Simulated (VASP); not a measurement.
# InAs, mode Grüneisen parameters at the zone centre: which settings are enough?

InAs, F-43m (no. 216), 2 atoms in the cell. PBE, mode Grueneisen parameters; PAW potentials In_d, As (PBE set). VASP 6.6.1.

Wanted: mode Grüneisen parameters within 0.05.

Geometry: relaxed with this functional.

The series start from Volume step (share): 0.01; Plane-wave cutoff (eV): 310; k mesh: 6x6x6; SCF threshold (eV): 1e-7; Precision mode: Accurate. Each series keeps the choices made before it, and each single choice may use up half of a tolerance. Times cover all steps of a run.

## Volume step (share)

| Volume step (share) | Mode Grüneisen parameters, largest deviation | Time (s) |
|---|---|---|
| 0.01 | 0.000 | 55 |
| 0.003 | 0.005 | 54 |
| 0.03 | 0.012 | 55 |
| 0.06 | 0.024 | 56 |

Chosen: 0.01; no other choice that stays within half of the tolerance saves 30 % of the time.

## Plane-wave cutoff (eV)

| Plane-wave cutoff (eV) | Mode Grüneisen parameters, largest deviation | Time (s) |
|---|---|---|
| 240 | 0.117 | 35 |
| 280 | 0.096 | 36 |
| 310 | 0.034 | 55 |
| 360 | 0.030 | 55 |
| 430 (reference) | 0.000 | 66 |

Chosen: 430; the next looser run is off by more than half of the tolerance, so convergence isn't shown beyond this value.

## k mesh

| k mesh | Mode Grüneisen parameters, largest deviation | Time (s) |
|---|---|---|
| 4x4x4 | 0.823 | 36 |
| 6x6x6 | 0.142 | 66 |
| 8x8x8 | 0.033 | 113 |
| 10x10x10 (reference) | 0.000 | 190 |

Chosen: 10x10x10; the next looser run is off by more than half of the tolerance, so convergence isn't shown beyond this value.

## SCF threshold (eV)

| SCF threshold (eV) | Mode Grüneisen parameters, largest deviation | Time (s) |
|---|---|---|
| 0.0001 | 0.042 | 99 |
| 1e-5 | 0.006 | 118 |
| 1e-6 | 0.007 | 152 |
| 1e-7 | 0.001 | 190 |
| 1e-8 (reference) | 0.000 | 216 |

Chosen: 1e-5, the loosest value from which every tighter one stays within half of the tolerance.

## Precision mode

| Precision mode | Mode Grüneisen parameters, largest deviation | Time (s) |
|---|---|---|
| Accurate | 0.000 | 118 |
| Normal | 0.091 | 75 |
| Single | 0.089 | 115 |

Chosen: Accurate.

## All choices together

| Input | Mode Grüneisen parameters, largest deviation | Time (s) |
|---|---|---|
| program defaults, k mesh 4x4x4 (naive) | 0.056 | 8.1 |
| chosen settings | 0.006 | 118 |
| reference settings throughout | 0.000 | 216 |

The chosen settings stay within the tolerance of the reference run, but the reference itself isn't shown to be converged in: Plane-wave cutoff (eV), k mesh.

Values of the reference run: Mode Grüneisen parameters: 1.381, 1.381, 1.381.

## The input

INCAR:
```
  PREC = Accurate
  ENCUT = 430
  EDIFF = 1E-5
  ISMEAR = 0
  SIGMA = 0.02
  LREAL = F
  LASPH = T
  ALGO = Normal
  NELM = 120
  LWAVE = F
  LCHARG = F
  GGA = PE
  KPAR = 2
  IBRION = 6
  NFREE = 2
  POTIM = 0.015
  NSW = 1
  ISIF = 2
```

KPOINTS:
```
Automatic mesh
0
Gamma
  10 10 10
  0 0 0
```

POSCAR.step1:
```
AsIn
 1.0000000000000000
     0.0000000000000000    3.0842502246677008    3.0842502246677008
     3.0842502246677008    0.0000000000000000    3.0842502246677008
     3.0842502246677008    3.0842502246677008    0.0000000000000000
 In  As
   1   1
Direct
  0.0000000000000000  0.0000000000000000 -0.0000000000000000
  0.7500000000000002  0.7500000000000002  0.7499999999999998
```

POSCAR.step2:
```
AsIn
 1.0000000000000000
     0.0000000000000000    3.0946001352052748    3.0946001352052748
     3.0946001352052748    0.0000000000000000    3.0946001352052748
     3.0946001352052748    3.0946001352052748    0.0000000000000000
 In  As
   1   1
Direct
  0.0000000000000000  0.0000000000000000 -0.0000000000000000
  0.7500000000000000  0.7500000000000000  0.7500000000000000
```

POSCAR.step3:
```
AsIn
 1.0000000000000000
     0.0000000000000000    3.1048812743038141    3.1048812743038141
     3.1048812743038141    0.0000000000000000    3.1048812743038141
     3.1048812743038141    3.1048812743038141    0.0000000000000000
 In  As
   1   1
Direct
  0.0000000000000000  0.0000000000000000 -0.0000000000000000
  0.7500000000000000  0.7500000000000000  0.7500000000000000
```

Commands (each step's output is kept before the next begins):
```
cat potpaw_PBE.64/In_d/POTCAR potpaw_PBE.64/As/POTCAR > POTCAR
cp POSCAR.step1 POSCAR
mpirun -np 2 vasp_std > vasp.out
rm WAVECAR CHG
cp POSCAR.step2 POSCAR
mpirun -np 2 vasp_std > vasp.out
rm WAVECAR CHG
cp POSCAR.step3 POSCAR
mpirun -np 2 vasp_std > vasp.out
```

Limits: the long-range field of polar modes isn't in these frequencies, so the longitudinal modes come out as transverse ones; differences of forces, stresses or dipoles magnify SCF noise, so a threshold of 1e-7 eV is safer than a looser one that happens to pass; the cell was relaxed beforehand at a higher cutoff and on a dense mesh; whether these settings would do for relaxing it wasn't tried.

The chosen input took VASP 6.6.1 118 s on 2 cores (AMD EPYC 9R45 (Zen 5)), a shared host.

## An input that fails: cutoff far too low

It runs to its end, but against the unchanged starting input it is off by 0.438 in the mode Grüneisen parameters.

Changes against the starting input:
```
(all steps)
- ENCUT = 310
+ ENCUT = 140
```
